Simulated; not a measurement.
Method: DFT PBE, scalar-relativistic, plane waves, PAW. All cells share a 420 eV cutoff and Γ-centred k meshes spaced about 0.3 Å⁻¹ or finer (0.25 for metals, 2π included). No spin polarisation in the final relaxations.

Temperature and zero-point effects are left out. All come from trial cells, and lower structures may exist.

Problem. These unrelaxed guesses for MgGa2O2 are each relaxed within their symmetry. Order them by the energy at which they end, lowest first.
A.

Space group Immm (No. 71). a = 2.912 Å, b = 4.618 Å, c = 9.790 Å, α = 90.00°, β = 90.00°, γ = 90.00°
```
atom  site  symmetry       x       y       z
  Mg    2a       mmm  0.0000  0.0000  0.0000
  Ga    4i       mm2  0.5000  0.5000  0.8211
   O    4j       mm2  0.0000  0.5000  0.6308
```

B.

Space group C2/m (No. 12). a = 6.138 Å, b = 3.544 Å, c = 5.380 Å, α = 90.00°, β = 90.00°, γ = 90.00°
```csv
atom,site,symmetry,x,y,z
Mg,2a,2/m,0.0000,0.0000,0.0000
Ga,4i,m,0.3616,0.0000,0.5839
O,4i,m,0.3333,0.0000,0.7813
```

C.

Space group Pbam (No. 55). a = 6.646 Å, b = 6.851 Å, c = 3.344 Å, α = 90.00°, β = 90.00°, γ = 90.00°
```
atom  site  symmetry       x       y       z
  Mg    2a     ..2/m  0.5000  0.5000  0.0000
  Ga    4g       ..m  0.1377  0.3963  0.0000
   O    4h       ..m  0.6686  0.8200  0.5000
```

Solution. B (ends in P-3m1, 0 meV/atom), C (ends in Pbam, 150 meV/atom), A (ends in Immm, 251 meV/atom).

No dispersion correction is applied, so the spacing and binding between layers, chains or molecules are poorly described (Immm), and this can change margins and order among such cells. Kohn–Sham gaps at this level usually fall short of measured ones. The P-3m1 cell has imaginary phonons, to 86i cm⁻¹ on its k mesh, which in a cell without a gap can be an artefact. Without a clear test, and held by symmetry: Pbam and Immm. Some types were kept out of the candidates beforehand, so the set may lack a known form.

Time and hardware: 6 of the runs behind this (PBE cell relaxation; inputs of 5 to 10 atoms) needed 24 s to 7.4 min of wall time each (median 93 s), on one thread of Arm Neoverse V2. Launch command: `dft run input.yaml --threads 1 --pin off --max-ram 2560MiB --backend cpu --events-out ev --progress --plain --runs-dir out`. The hosts were shared, so the times are rough. The program was a development build.
